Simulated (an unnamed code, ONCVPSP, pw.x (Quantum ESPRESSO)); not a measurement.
From atom to crystal: ONCV potential for germanium (Ge)

- Element: germanium (Ge)
- Generator: ONCVPSP 4.0.1.1 (patched build)
- Type: optimised norm-conserving Vanderbilt (ONCV)
- Functional: LDA (Perdew-Wang 92)
- Relativity: scalar-relativistic
- Frozen core: [Ar] 3d10
- Valence charge: 4
- Reference configuration: 4s2 4p2
- Partial waves: 4s: rc 1.80 bohr, ncon 4, nbas 8, qcut 3.3 1/bohr, 3 projectors, debl 2.9 Ha; 4p: rc 1.95 bohr, ncon 4, nbas 7, qcut 3.5 1/bohr, 2 projectors, debl 1.7 Ha; d scattering state at 0.2 Ha: rc 2.15 bohr, ncon 3, nbas 7, qcut 3.8 1/bohr, 1 projector
- Local potential: polynomial inside 1.15 bohr (lpopt 1, dvloc0 0 Ha)
- Core correction: Teter function, fcfact 3, rcfact 1.5

Crystal test: diamond Ge in pw.x 7.5, no spin, 8³ k-points, Fermi–Dirac smearing 0.01 Ry, cutoffs 120/480 Ry. The lattice is a test structure that the element need not adopt, and mesh and smearing are coarse.

pw.x input:

```
&control
  calculation='scf', prefix='x', pseudo_dir='./', outdir='./tmp', tstress=.true., disk_io='none'
/
&system
  ibrav=0, nat=2, ntyp=1, ecutwfc=120, ecutrho=480, nbnd=11,
  occupations='smearing', smearing='fd', degauss=0.01
/
&electrons
  conv_thr=1e-09, mixing_beta=0.4, electron_maxstep=70
/
ATOMIC_SPECIES
Ge 1.0 Ge.UPF
CELL_PARAMETERS angstrom
  0.00000000 2.81143285 2.81143285
  2.81143285 0.00000000 2.81143285
  2.81143285 2.81143285 0.00000000
ATOMIC_POSITIONS crystal
Ge 0.0000 0.0000 0.0000
Ge 0.2500 0.2500 0.2500
K_POINTS automatic
8 8 8 0 0 0
```

```bash
pw.x < Ge.scf.in > Ge.scf.out
```

Q: How does the run end?

A: It converges; the pressure is -0.13 GPa against 0.06 GPa from all-electron LAPW.  The log shows:

```
     number of electrons       =         8.00
     number of Kohn-Sham states=           11
     kinetic-energy cutoff     =     120.0000  Ry
     charge density cutoff     =     480.0000  Ry
     scf convergence threshold =      1.0E-09
     Exchange-correlation= SLA  PW   NOGX NOGC
     number of k points=    29  Fermi-Dirac smearing, width (Ry)=  0.0100
     iteration #  1     ecut=   120.00 Ry     beta= 0.40
     total energy              =     -18.54800954 Ry
     estimated scf accuracy    <       0.03526936 Ry
     iteration #  2     ecut=   120.00 Ry     beta= 0.40
     total energy              =     -18.54509084 Ry
     estimated scf accuracy    <       0.00966643 Ry
     iteration #  3     ecut=   120.00 Ry     beta= 0.40
     total energy              =     -18.54561863 Ry
     estimated scf accuracy    <       0.00012377 Ry
     iteration #  4     ecut=   120.00 Ry     beta= 0.40
     total energy              =     -18.54563571 Ry
     estimated scf accuracy    <       0.00000212 Ry
     iteration #  5     ecut=   120.00 Ry     beta= 0.40
     total energy              =     -18.54563606 Ry
     estimated scf accuracy    <       0.00000039 Ry
     iteration #  6     ecut=   120.00 Ry     beta= 0.40
     total energy              =     -18.54563608 Ry
     estimated scf accuracy    <          6.6E-09 Ry
     iteration #  7     ecut=   120.00 Ry     beta= 0.40
     the Fermi energy is     5.6980 ev
!    total energy              =     -18.54563608 Ry
     estimated scf accuracy    <          1.3E-10 Ry
     smearing contrib. (-TS)   =      -0.00074367 Ry
     The total energy is F=E-TS. E is the sum of the following terms:
     one-electron contribution =       4.41218639 Ry
     hartree contribution      =       1.14111388 Ry
     xc contribution           =      -7.87545691 Ry
     ewald contribution        =     -16.22273576 Ry
     convergence has been achieved in   7 iterations
          total   stress  (Ry/bohr**3)                   (kbar)     P=       -1.32
     Message from routine punch:
     Nothing written, as per user request (disk_io='none')
```

Run time: one of the runs behind this, made with ONCVPSP, took 2.7 s of wall time on one thread of Intel Xeon 6975P-C. The command was `oncvpsp.x < Ge.dat > Ge.out`. The host was shared with other jobs, which can slow a run.
